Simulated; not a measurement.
Run this with the Python package of the program (0.2.0) and show what comes out.

The script, `run_prototypes.py`:
```python
# -*- coding: utf-8 -*-
'''AlC3 on common prototypes, each relaxed.'''

import csv
import warnings

import dft as az
import numpy as np
import spglib

XC = 'r2SCAN'
KSPACING = 0.3
FILLING = 'fermi_dirac'
WIDTH_EV = 0.05


def cu3au(A, B, a):
    return (
        az.Lattice.cubic(a)
        .space_group(221)
        .atom(A, (0, 0, 0))
        .atom(B, (0, 0.5, 0.5))
    )


def reo3(first, second, a):
    return (
        az.Lattice.cubic(a)
        .space_group(221)
        .atom(first, (0, 0, 0))
        .atom(second, (0.5, 0, 0))
    )


def fe3al(a_site, b_site, a):
    return (
        az.Lattice.fcc(a)
        .space_group(225)
        .atom(a_site, (0, 0, 0))
        .atom(b_site, (0.5, 0.5, 0.5))
        .atom(b_site, (0.25, 0.25, 0.25))
        .primitive()
    )


def ground_state(name, crystal):
    calc = crystal.calculation()
    calc = calc.initial_density(normalization='atom')
    calc = calc.functional(XC).scf(self_checks='low')
    calc = calc.basis(19 * az.Ha, xc_grid=3)
    calc = calc.kpoints(spacing=KSPACING)
    calc = calc.occupations(FILLING, width=WIDTH_EV).stress()
    calc = calc.band_table()
    calc = calc.relax(force_tolerance=0.03, max_steps=40, cell=True)
    return calc.run()


def volume_per_atom(outcome):
    return abs(np.linalg.det(outcome.lattice.cell_ang)) / len(outcome.lattice.sites)


def pressure_gpa(outcome):
    return float(np.trace(outcome.report['stress_gpa']) / 3)


def space_group(outcome):
    sites = outcome.report['lattice']['sites']
    kinds = sorted({site['symbol'] for site in sites})
    cell = (outcome.lattice.cell_ang, [site['position_frac'] for site in sites], [kinds.index(site['symbol']) for site in sites])
    return spglib.get_spacegroup(cell, symprec=0.01)


def main():
    # starting lattice constants are rough guesses; the relaxation finds the rest
    warnings.simplefilter('ignore', az.DeckWarning)

    phases = {}
    phases['Cu3Au'] = cu3au('Al', 'C', 3.21)
    phases['ReO3'] = reo3('Al', 'C', 3.5)
    phases['Fe3Al'] = fe3al('Al', 'C', 5.09)

    done = {}
    for name, crystal in phases.items():
        done[name] = ground_state(name, crystal)
        print(f'{name}: {done[name].report["energy_sigma0_ev"]:.4f} eV, {len(done[name].lattice.sites)} atoms')

    energy = {name: o.report['energy_sigma0_ev'] / len(o.lattice.sites) for name, o in done.items()}
    lowest = min(energy.values())
    rows = [(name, len(o.lattice.sites), 1000 * (energy[name] - lowest), volume_per_atom(o), pressure_gpa(o), space_group(o)) for name, o in done.items()]
    rows.sort(key=lambda row: row[2])
    with open('prototypes.csv', 'w', newline='') as handle:
        writer = csv.writer(handle)
        writer.writerow(['phase', 'atoms', 'dE (meV/atom)', 'V (A^3/atom)', 'P (GPa)', 'space group'])
        writer.writerows([round(v, 4) if isinstance(v, float) else v for v in row] for row in rows)
    print(open('prototypes.csv').read())
    print('order:', ' < '.join(row[0] for row in rows))


if __name__ == '__main__':
    main()
```

Output of `python run_prototypes.py`:
```text
Cu3Au: -1284.1874 eV, 4 atoms
ReO3: -1282.2263 eV, 4 atoms
Fe3Al: -1283.3625 eV, 4 atoms
phase,atoms,dE (meV/atom),V (A^3/atom),P (GPa),space group
Cu3Au,4,0.0,8.1447,0.0292,Pm-3m (221)
Fe3Al,4,206.2234,8.6396,0.0035,Fm-3m (225)
ReO3,4,490.2666,15.022,0.0092,Pm-3m (221)

order: Cu3Au < Fe3Al < ReO3
```

Reading the output:
- The settings weren't tested for convergence.
- For the metals among these phases the mesh is modest: differences between phases can be off by up to 40 meV an atom.
- Pressure is positive in compression.
- The cells are built on prototypes, so most aren't the phase found in nature. Rows bear the name of their start, and a relaxation keeps or raises the symmetry. Differences under about 40 meV an atom lie within the error of mesh and functional.
- Wall time of the script: 29 s on 1 thread of Arm Neoverse V2 (shared host), peak memory 0.43 GiB.
